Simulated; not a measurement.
An input:

```yaml
crystal:
  lattice:
    - [3.4448686777, 0.0, 0.0]
    - [-1.7224343388, 2.9833437876, 0.0]
    - [0.0, 0.0, 2.1207143287]
  atoms:
    - { symbol: Be, position: [0.0, 0.0, 0.0] }
    - { symbol: Be, position: [0.3333333333, 0.6666666667, 0.5] }
    - { symbol: Be, position: [0.6666666667, 0.3333333333, 0.5] }
hamiltonian:
  xc: revpbe
  pseudopotentials:
    kind: paw
    paw:
      Be: "pseudopotentials/Be.paw"
basis:
  ecutwfc: 420
  fft_grid_basis: typed
kpoints:
  mp_grid: { grid: [11, 11, 16], shift: [0, 0, 0] }
magnetization:
  spin_polarized: false
scf:
  occupations: { method: fermi_dirac, width: 0.1 }
  lower_state_search: "off"
output:
  stress: true
```

Output

```
Engine: dft, x86_64-unknown-linux-gnu
Pseudopotentials: kind: paw
Pseudopotential: Be, paw, valence charge 2, recommended cutoff 420 eV (normal) 
Functional definition: revPBE
  parameter kappa = 1.245
  parameter beta = 0.06672455060314922
  exchange = pbe_x(kappa = kappa, mu = beta*pi^2/3)
  correlation = pbe_c(beta = beta)
Crystal: 3 atoms, lattice volume = 21.795 Å³
Basis set: ecut = 420 eV, 439 PW (Γ)
Bands: 7, of which v1, the nominal top of the filled ones, is band 3 counted from 1 (2 counted from 0)
Symmetry: 24 space group operations
Space group: P6/mmm (ITA 191), of the structure as read, at distance tolerance 2.8e-5 Å
k-points: 144 of 1936
Non-local potential: Be, projectors of the file, l = 0: 2, l = 1: 2, l = 2: 1
PAW form: soft (Blöchl's): semilocal exchange-correlation on the pseudo side does not see the compensation charge
PAW frozen core: Be, regenerated for the run's functional, and the local potential with it (the file was generated under x = pbe(κ = 0.804, μ = 0.2195149727645171), c = pbe(β = 0.06672455060314922))
PAW one-centre angular grid: Be, 110 points (default); XC on 64 Gauss nodes
Initial density: superposition of atomic densities (neutral atoms: chi_scale 0, normalization atom), corrected by the library's trained network
Initial wavefunctions: pseudopotential atomic-orbital guess
Functional: x = revpbe(κ = 1.245, μ = 0.2195149727645171), c = pbe(β = 0.06672455060314922)
SCF iter   1: F=—  HF=-279.624929 eV  |F-HF|=—  |Δ(HF+E_count)|=         —  Δρ=3.37e-3  dr2=2.27e-3  ethr=1.77e-3  ⟨swp⟩=5.5  Hψ=7735  notcnv=0
SCF iter   2: F=—  HF=-279.624884 eV  |F-HF|=—  |Δ(HF+E_count)|=   4.53e-5  Δρ=2.05e-3  dr2=8.56e-4  ethr=3.78e-5  ⟨swp⟩=1.0  Hψ=2160  notcnv=0
SCF iter   3: F=—  HF=-279.624622 eV  |F-HF|=—  |Δ(HF+E_count)|=   2.61e-4  Δρ=6.82e-5  dr2=1.37e-6  ethr=1.43e-5  ⟨swp⟩=1.6  Hψ=1235  notcnv=0
SCF iter   4: F=—  HF=-279.624622 eV  |F-HF|=—  |Δ(HF+E_count)|=   2.15e-7  Δρ=2.49e-5  dr2=2.25e-7  ethr=2.29e-8  ⟨swp⟩=2.2  Hψ=1427  notcnv=0
iter 5 did not close the SCF: its close was put off for the readings that it lacked (scf_convergence_deferred on its scf_iter line)
SCF iter   5: F=-279.624622 eV  HF=-279.624622 eV  |F-HF|=4.50e-10  |Δ(HF+E_count)|=   5.67e-8  Δρ=1.76e-6  dr2=3.36e-10  ethr=3.75e-9  ⟨swp⟩=2.2  Hψ=1401  notcnv=0
SCF iter   6: F=-279.624622 eV  HF=-279.624622 eV  |F-HF|=2.50e-12  |Δ(HF+E_count)|=  5.25e-10  Δρ=2.35e-7  dr2=4.34e-12  ethr=5.61e-12  ⟨swp⟩=1.0  Hψ=2918  notcnv=0
SCF 1 converged in 6 iterations: F = -279.624622 eV  dr2 = 4.34e-12
SCF converged after 6 iterations
Free energy (F): -279.624622 eV
Harris-Foulkes:  -279.624622 eV  (|F-HF|=2.50e-12)
Internal energy: -279.606622 eV  (E = F + TS)
E sigma→0 (E₀):  -279.615622 eV
Entropy (-TS):   -0.018000 eV (-6.000 meV/atom)
Fermi energy:    9.767305 eV
--- Per-component energies (eV) ---
  E_band       = 22.589906
  E_kinetic    = 66.643724
  E_local      = 10.239017  (includes V_loc(G=0)·N_el)
  E_nonlocal   = 13.603146
  E_hartree    = 0.111136
  E_xc         = -60.678955
  E_vxc        = -64.015024  (∫ρ·V_xc dr)
  E_paw        = -180.887714  (= ΣΔE_a)
  E_vpaw       = -4.103224  (= ΣTr[D̂ρ^β])
  E_aug_tail   = -0.000002  (compensation charges beyond the density's cutoff)
  E_ewald      = -128.619204
  E_core_change = -0.017768  (= ΣΔE_core)
  E_smearing   = -0.018000  (= −TS)
  E_closure    = 0.000000  (closes the sum)
  Σ components = -279.624622   (vs F -279.624622, Δ=0.00e0)
--- Stress (GPa, compression-positive) ---
       18.991803       0.000000       0.000000
        0.000000      18.991803       0.000000
        0.000000       0.000000      14.700870
  P = ⅓ Tr σ = 17.5615 GPa (175.615 kbar)
```

The revPBE equation of state behind this (3 atoms in its input) took 0.53 s (wall time) on 2 threads (processor not recorded). The program was a development build.
